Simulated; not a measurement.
Computed with DFT PBE, scalar-relativistic, plane waves, PAW. All cells share a 420 eV cutoff and Γ-centred k meshes spaced at most about 0.3 Å⁻¹ (about 0.25 or finer for metals, 2π included). No spin polarisation.

Each guess is relaxed in cell and atoms at zero pressure, on a coarse mesh first where it starts far from rest and then on a converged one. The steps can't lower the symmetry of the start, but it can rise. Energies are static (0 K, no zero-point motion).

Two unrelaxed guesses for InTe₄:

A.

```
CELL_PARAMETERS angstrom
4.38198 0.00000 0.00000
0.00000 4.38198 0.00000
0.00000 0.00000 8.85319
ATOMIC_POSITIONS crystal
In 0.50000 0.50000 0.50000
Te 0.50000 0.50000 0.86719
Te 0.50000 0.50000 0.13281
Te 0.00000 0.00000 0.15031
Te 0.00000 0.00000 0.84969
```

B.

```
CELL_PARAMETERS angstrom
-3.74883 3.74883 3.74883
3.74883 -3.74883 3.74883
3.74883 3.74883 -3.74883
ATOMIC_POSITIONS crystal
In 0.00000 0.00000 0.00000
Te 0.34400 0.34400 0.34400
Te 0.65600 0.00000 0.00000
Te 0.00000 0.00000 0.65600
Te 0.00000 0.65600 0.00000
```

Question: Which guess leads to the lower structure, and by how much?

Answer: A ends lower, by 176 meV/atom. A: P4/mmm at 34.0 Å³/atom → P4/mmm at 40.8 Å³/atom; B: I-43m at 42.1 Å³/atom → I-43m at 35.3 Å³/atom. Counting Te atoms around In (those within 1.25 times the shortest such distance or 1.15 times the sum of covalent radii; a plus sign parts nearer from farther groups; the shortest distance is added where it is long for a bond), the end of A has In 2+8 from 3.4 Å and the end of B has In 4+4. End of A. Conventional cell: a = 4.239 Å, c = 11.344 Å. Around In lie 2 Te at 3.35 Å, 8 Te at 4.02 Å and 4 In at 4.24 Å; Te on its first site is surrounded by 4 Te at 3.07 Å and 1 In at 3.35 Å; Te on its second site is surrounded by 4 Te at 3.07 Å and 4 In at 4.02 Å. End of B. Conventional cell: a = 7.067 Å. Around In lie 4 Te at 2.91 Å and 4 Te at 3.21 Å; Te has 1 In at 2.91 Å, 1 In at 3.21 Å and 6 Te at 3.54 Å.

Ends held by symmetry can be saddle points. Neither end is the lowest form computed: that has space group R-3m (No. 166) and lies 149 meV/atom below the better end. Even the lowest of the cells shown lies +0.07 eV/atom against the elements. No dispersion correction is applied, so the spacing and binding between layers, chains or molecules are poorly described (P4/mmm), and this can change margins and order among such cells. These runs have no spin–orbit coupling, which can matter for Te. In P4/mmm, I-43m an odd number of electrons in the primitive cell allows no gap without spin; a larger cell or a magnetic state could open one. Some candidate types were left out of the draw beforehand, so a known form may be missing.
